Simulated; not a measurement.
SO₂: reading a single point

```
S O
1.0
     0.01273    2.56530    2.59930
     2.59540    0.01326    2.59877
     2.60328    2.57266    0.00537
S O
1 2
Direct
  0.05568 0.95435 0.99349
  0.24692 0.25731 0.25545
  0.70792 0.77046 0.75615
```

Single point with r2SCAN, no spin polarisation. Cutoff 500 eV, PAW datasets, 6×6×6 (shifted by 0.5, 0, 0.5 steps) k mesh, fermi-dirac filling (width 0.1 eV).

(1) What is the formation energy?

(2) Which element gives electrons and which takes them?

(3) Which atom feels the largest force, and which way?

(4) What does the stress say?

(5) What is the band gap?

(6) Which orbitals make up the band edges?

Origin: a known structure type with other elements, at an estimated volume, so it need not be a known compound. Caveats: an odd or shifted mesh can miss the band edges, so this level's true gap may be smaller; atoms or cell far from equilibrium.

Results:

(1) 0.71 eV an atom against the elements' usual phases (free molecules for gases, crystals otherwise, with no correction for O₂ or N₂), so at this geometry it isn't bound against them. Relaxing would lower it.

(2) Bader charges in e: S +1.31, O -0.67 to -0.64. In the mean S gives up most and O takes most.

(3) The largest is on S1: 3.26 eV/Å, components (-2.31, 2.02, 1.12). It makes 19° with the line to a nearest neighbour, O3 at 1.95 Å, pointing towards it.

(4) The pressure is -20.4 GPa (compression positive), so with the atoms held at these fractions the cell would first shrink; the forces are large, so a full relaxation may end otherwise. The principal stresses -27.1, -21.8, -12.1 GPa differ, so its shape would change too.

(5) The gap on the k mesh is 0.34 eV; the mesh may miss the band edges, so the true gap of this level can be smaller.

(6) Within 0.7 eV of the edges, the states project mainly on O p (92 %) below the gap and on S p (50 %) and O p (43 %) above it.

Run time: the run behind this (3 atoms in its input) took 47 s of wall time on one thread (processor not recorded). The program was a development build.
